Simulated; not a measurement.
Trial structure of MnPd₂, not yet relaxed:

```cif
data_structure
_symmetry_space_group_name_H-M 'P 1'
_symmetry_Int_Tables_number 1
_cell_length_a 4.2149
_cell_length_b 4.2149
_cell_length_c 3.4205
_cell_angle_alpha 90.000
_cell_angle_beta 90.000
_cell_angle_gamma 120.000
_cell_volume 52.63
loop_
_atom_site_label
_atom_site_type_symbol
_atom_site_fract_x
_atom_site_fract_y
_atom_site_fract_z
_atom_site_occupancy
Mn1 Mn 0.00000 0.00000 0.00000 1
Pd1 Pd 0.33333 0.66667 0.63608 1
Pd2 Pd 0.66667 0.33333 0.36392 1
```

Computed with DFT PBE, scalar-relativistic, plane waves, PAW. Plane waves to 420 eV, a k mesh through Γ of 6×6×6 on the computed 3-atom cell and Gaussian smearing (0.10 eV); collinear spin from starting moments 4.0 0.0 0.0 μB.

Formation energies are uncorrected and refer to the elements' standard structures at the same level.

Q: What does a single point on this coarse mesh give?

A: The pressure is -5.2 GPa (the mean over three directions, positive in compression), the largest force is 0.76 eV/Å, and the energy is +0.19 eV/atom against the elements. The shortest distance is 2.61 Å.

Q: How much does it gain on relaxing, and where does it end?

A: Relaxing gains about 0.30 eV/atom (the start's value is from the coarse mesh, so the gain is rough) in 13 ionic steps and ends at −0.11 eV/atom on the finer mesh. The symmetry stays P-3m1 (No. 164). The volume per atom shrinks by 12.7 %, from 17.5 to 15.3 Å³. The shortest distance goes from 2.61 Å (Pd–Pd) to 2.64 Å (Mn–Pd). The ratio c/a of the conventional cell changes by a factor of 0.79. Conventional cell: a = 4.356 Å, c = 2.795 Å. Around Mn lie 6 Pd at 2.64 Å, 2 Mn at 2.80 Å and 6 Pd at 3.22 Å; around Pd lie 3 Mn at 2.64 Å, 5 Pd at 2.79–2.80 Å, 3 Pd at 2.97 Å and 3 Mn at 3.22 Å.

The last run used collinear spin, a 12×12×16 mesh (in the run's order of axes) for its 3-atom cell and Gaussian smearing of 0.10 eV. Another magnetic order may lie lower. The relaxation can't lower the symmetry of the start. Symmetry constrained the relaxation, so the result can be a saddle point.

Wall-clock times with 3 atoms in the input, where recorded: PBE single point, 4.7 s; PBE cell relaxation (2 runs), 39 s to 1.8 min each. They ran on one thread of Intel Xeon 6975P-C (Granite Rapids). Launch command: `dft run input.yaml --threads 1 --pin off --max-ram 2560MiB --backend cpu --events-out ev --progress --plain --runs-dir out`. Each time covers all that its run computed. The hosts were shared, so the times are rough. The program was a development build.
